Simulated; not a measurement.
EuN, relaxed from a WC-type start to space group Amm2 (read at 0.02 Å)

Computed with an electronic-structure code (plane waves, PAW, 420 eV cutoff): PBE+U (U_eff = 6 eV on Eu 4f), scalar-relativistic, collinear spin, 10×10×10 k-mesh, Gaussian smearing of 0.05 eV. The datasets are the program's generated set soft_2.

```yaml
crystal:
  lattice:
    - [3.43557, 0.00000, 0.00000]
    - [-1.71778, 3.00633, 0.00000]
    - [0.00000, 0.00000, 3.12939]
  atoms:
    - { symbol: Eu, position: [0.99536, 0.99073, 0.00000] }
    - { symbol: N, position: [0.67130, 0.34261, 0.50000] }
```

The start was a prototype's sites filled with these elements. The Crystallography Open Database lists the compound in space group Fm-3m (rock salt), so this is a trial structure.

Magnetic state: ferromagnetic, site spin moments Eu 6.09; N -0.28 μB.

At this volume the pressure is 0.09 GPa.

Path: Γ–Y–C0 | Σ0–Γ–Z–A0 | E0–T–Y | Γ–S–R–Z–T, with Γ = (0.000, 0.000, 0.000), Y = (0.000, 0.500, 0.000), C0 = (0.337, 0.332, 0.000), Σ0 = (0.663, -0.332, 0.000), Z = (0.000, 0.000, 0.500), A0 = (0.663, -0.332, 0.500), E0 = (0.337, 0.332, 0.500), T = (0.000, 0.500, 0.500), S = (0.500, 0.000, 0.000), R = (0.500, 0.000, 0.500) in reciprocal vectors of the calculation's cell.

Q: Is it a metal or an insulator, and if it has a gap, where are the band edges on this path?

A: A metal: bands cross the Fermi level.

Bands as a text map, energy in eV from the Fermi level (dashes), each leg drawn with the same width, + spin up, o spin down, # both:
```
  5.57 |o##oo##oo####+#o#oo#o###ooo#oooo#########oo#oo####o####oo##oo###
  5.14 | ooo#oo#oo####ooo   oo+# ++     ooooooooo  o##oo  +   +o#####ooo
  4.71 |oo+#    #      +#ooo#ooo#+oooooooooo     ooooo  ooooooo#oooooooo
  4.29 |  o      #oooo#oo   #ooo o  oo             #           +ooo+    
  3.86 | #        ++++       #  +  o  oooooo               oo   o o   oo
  3.43 |#          oo    ### +++o   ++      o    ##       o++o  +++  o  
  3.00 |          #++o           oo+  +++++++o            +  +oo+  oo ++
  2.57 |         o   +o     #   + +                      o     +   + +  
  2.14 |        o+     o         +           +o               +     +   
  1.71 |  oo   o+     +                             oo  o+              
  1.29 | o  ooo        +o  #                  +oo  o  oo                
  0.86 |#+++   +        +##    +                 ##++++++        +      
  0.43 |o++ +++   +++++++oo  ++ ++             ++oo++++++      ++ +++   
  0.00 |+#++++++++------#++#+-----+####++++++++++++#-++++++++++------+++
 -0.43 |  #####o+     +#      ++  #    o+     oo#   ##ooo+      +++     
 -0.86 | +ooooo########o#   +#####      o   +###o  #oo####o    #o#o#+   
 -1.29 |#o       o####   ####   #        #++#o   ##       ##  ##+ ++##++
 -1.71 | #              +        +  ooo   ##o      #       ####      ###
 -2.14 |  #             o        o##+++###o                 #         oo
 -2.57 |   o    ########     #   #      #++##       #       ###     ##++
 -3.00 |   +####                  #    #     ####    #######   #   +    
 -3.43 |                      ###  ####                         ###o    
 -3.86 |                                                                
 -4.29 |                                                                
 -4.71 |++++++++++++++++++++++++++++++++++++++++++++++++++++++++++++++++
 -5.14 |++++++++++++++++++++++++++++++++++++++++++++++++++++++++++++++++
 -5.57 |                                                                
 -6.00 |                                                                
        Γ    Y     CΣ     Γ    Z    AE    T     YΓ     S    R    Z     T
```

Formal charges Eu³⁺, N³⁻ leave Eu³⁺ with an open 4f⁶ shell. The run still finds no gap: within 0.1 eV of the Fermi level the projected states are 77 % Eu 4f, 17 % N 2p.

Cost: 24 s on 2 threads of AMD EPYC 9R45 96-Core Processor (Zen 5), with other jobs on the host, peak memory 0.91 GiB.

Open d and f shells can converge to several self-consistent states; this is the one that the run reached. Scalar-relativistic only: spin–orbit splittings of the heavy atoms' levels are missing. Site moments are of spin, integrated over atomic spheres. For an f⁶ shell, the formal count of Eu here, Hund's rules give L = S = 3 and J = 0, a non-magnetic ion. Spin-polarised DFT, with or without U, favours a large spin moment instead, a known failure, so moments and magnetic energies here aren't predictions.
